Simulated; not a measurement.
**Structure search for CaCrC₄N₄**

All numbers below come from DFT PBE, scalar-relativistic, plane waves, PAW. All cells share a 420 eV cutoff and Γ-centred k meshes spaced at most about 0.3 Å⁻¹ (about 0.25 or finer for metals, 2π included). Spin is collinear.

Energies over the elements count from the elements' standard structures at the same level (N₂ as a molecule), with no fitted energy shifts.

All energies are static (0 K, no zero-point motion). Larger cells and other orderings weren't all tried, so the list isn't exhaustive. Kohn–Sham gaps at this level usually fall short of measured ones. In such compounds of Cr a zero gap at this level may well be an artefact, since no Hubbard U is applied. The reference form of C is held partly by dispersion forces, which this level lacks. Another magnetic order may lie lower.

Invented guesses were relaxed alike, and ends that match in structure, energy and magnetic state were merged. ΔE counts from the first row. Coordination counts N atoms around C, Ca and Cr (those within 1.25 times the shortest such distance or 1.15 times the sum of covalent radii, 1.27 where that leaves under three; the shortest distance is added where it exceeds 1.18 times the sum of covalent radii). The ends were matched against large subsets of the Crystallography Open Database and the Materials Project, so a missing match doesn't prove that a structure is unreported.

```csv
#,reached from,type and space group,atoms,Å³/atom,coordination,ΔE (meV/atom),gap on mesh (eV),moments,in databases
1,"a relaxed cell, shaken at random and relaxed again",Cmm2 (No. 35),10,20.2,"Ca 6, Cr 4 from 3.2 Å, C 1",0,1.11,"parallel, 2.8 μB",no match
2,two interpenetrating cyanide-bridged diamond nets,P-43m (No. 215),10,26.6,"Ca 4, Cr 4 from 3.2 Å, C 1",115,0.00,"parallel, 2.7 μB",no match
3,two interpenetrating cyanide-bridged diamond nets,P-43m (No. 215),10,28.1,"Ca 4 from 3.7 Å, Cr 4, C 1",218,0.00,"parallel, 2.8 μB",no match
```

The lowest: Space group Cmm2 (No. 35), orthorhombic, a = 9.614 Å, b = 10.934 Å, c = 3.834 Å. Ca has 6 N at 2.40–2.59 Å; around Cr lie 4 C at 2.05–2.06 Å; around C on its first site lie 1 N at 1.17 Å and 1 Cr at 2.05 Å; around C on its second site lie 1 N at 1.17 Å and 1 Cr at 2.06 Å; N on its first site has 1 C at 1.17 Å and 1 Ca at 2.40 Å; 1 more site not described. Its energy over the elements is −0.025 eV/atom. The formation energy is too near zero to say whether this cell lies below the elements. An observed structure of this formula, if there is one, may be missing.

```
Ca Cr C N
1.0
     4.80716   -5.46709    0.00000
     4.80716    5.46709    0.00000
     0.00000    0.00000    3.83444
Ca Cr C N
1 1 4 4
Direct
  0.50000 0.50000 0.65588
  0.00000 0.00000 0.98561
  0.81661 0.18339 0.87724
  0.79042 0.79042 0.09127
  0.20958 0.20958 0.09127
  0.18339 0.81661 0.87724
  0.71437 0.28563 0.78768
  0.67287 0.67287 0.17439
  0.32714 0.32714 0.17439
  0.28563 0.71437 0.78768
```

The second: Space group P-43m (No. 215), cubic, a = 6.434 Å. Ca has 4 N at 2.35 Å; Cr has 4 C at 2.05 Å; C is surrounded by 1 N at 1.17 Å and 1 Cr at 2.05 Å; N is surrounded by 1 C at 1.17 Å and 1 Ca at 2.35 Å. The shortest distance is 1.17 Å (C–N) in the first and 1.17 Å (C–N) in the second. Shaken at random and relaxed again, row 2 falls into row 1, 115 meV/atom lower, so it is a saddle point or a shallow minimum. Cells without such a test can be saddle points.

```
Ca Cr C N
1.0
     6.43372    0.00000    0.00000
     0.00000    6.43372    0.00000
     0.00000    0.00000    6.43372
Ca Cr C N
1 1 4 4
Direct
  0.50000 0.50000 0.50000
  0.00000 0.00000 0.00000
  0.18388 0.18388 0.18388
  0.18388 0.81612 0.81612
  0.81612 0.18388 0.81612
  0.81612 0.81612 0.18388
  0.28906 0.28906 0.28906
  0.28906 0.71094 0.71094
  0.71094 0.28906 0.71094
  0.71094 0.71094 0.28906
```

Some types were kept out of the candidates beforehand, so the set may lack a known form.
